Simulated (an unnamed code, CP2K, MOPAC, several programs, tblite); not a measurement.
Energy against volume for BeS built on the wurtzite prototype, at fixed shape and fractional coordinates, computed by several methods (PBE and r2SCAN, where shown, with plane waves in the unnamed code); the cell shown is that of r2SCAN. With free coordinates or axes held, a curve is too stiff, and on another method's shape its minimum isn't the method's own volume. The symmetry is P6_3mc (No. 186, hexagonal); a = 3.434 Å, c = 5.660 Å in the conventional setting, 14.45 Å³ an atom. Be has 4 S at 2.11–2.12 Å; S has 4 Be at 2.11–2.12 Å. These are computed values for a spin-unpolarised cell that may be hypothetical; none is a measurement. Energies count from each curve's lowest point; fits are third-order Birch-Murnaghan.

```cif
data_structure
_symmetry_space_group_name_H-M 'P 1'
_symmetry_Int_Tables_number 1
_cell_length_a 3.4341
_cell_length_b 3.4341
_cell_length_c 5.6604
_cell_angle_alpha 90.000
_cell_angle_beta 90.000
_cell_angle_gamma 120.000
_cell_volume 57.81
loop_
_atom_site_label
_atom_site_type_symbol
_atom_site_fract_x
_atom_site_fract_y
_atom_site_fract_z
_atom_site_occupancy
Be1 Be 0.33333 0.66667 0.00051 1
Be2 Be 0.66667 0.33333 0.50051 1
S1 S 0.33333 0.66667 0.37449 1
S2 S 0.66667 0.33333 0.87449 1
```

PBE/DZVP (CP2K), on the shape of the cell shown:
```tsv
V (Å³/atom)	E (meV/atom)
12.718	98.70
13.585	29.03
14.453	0.00
15.320	18.65
16.187	65.31
```
The points scatter about the fit by more than 0.3 meV an atom, so no fit is quoted.

**Question.** r2SCAN, on the shape of its own relaxed cell, gives
```tsv
V (Å³/atom)	E (meV/atom)
13.585	17.47
14.019	4.17
14.453	0.00
14.886	3.74
15.320	14.33
```
What equilibrium volume and bulk modulus follow?

**Answer.** V₀ = 14.45 Å³ an atom and B₀ = 97 GPa.

GFN2-xTB (tblite), on the shape of the cell shown, as a cluster of 72 atoms at the zone centre:
```
V (Å³/atom)  E (meV/atom)
     12.718        177.51
     13.585         76.29
     14.453         21.25
     15.320          0.00
     16.187          3.89
```
V₀ = 15.59 Å³ an atom and B₀ = 75 GPa.

PM7 (MOPAC), on the shape of the cell shown, as a cluster of 72 atoms at the zone centre:
```csv
V (Å³/atom),E (meV/atom)
12.718,77.79
13.585,6.86
14.453,0.00
15.320,42.51
16.187,115.02
```
The points scatter about the fit by more than 0.3 meV an atom, so no fit is quoted.

GFN1-xTB (tblite), on the shape of the cell shown, as a cluster of 72 atoms at the zone centre:

| V (Å³/atom) | E (meV/atom) |
| --- | --- |
| 12.718 | 95.56 |
| 13.585 | 23.50 |
| 14.453 | 0.00 |
| 15.320 | 11.87 |
| 16.187 | 49.76 |

V₀ = 14.55 Å³ an atom and B₀ = 105 GPa.

Wall times: r2SCAN single point in the unnamed code (5 runs, 4 atoms), 3.1 to 3.4 s each on 2 threads. They ran on Arm Neoverse V2. The times give a sense of scale. The hosts were shared, and the unnamed code was a development build.
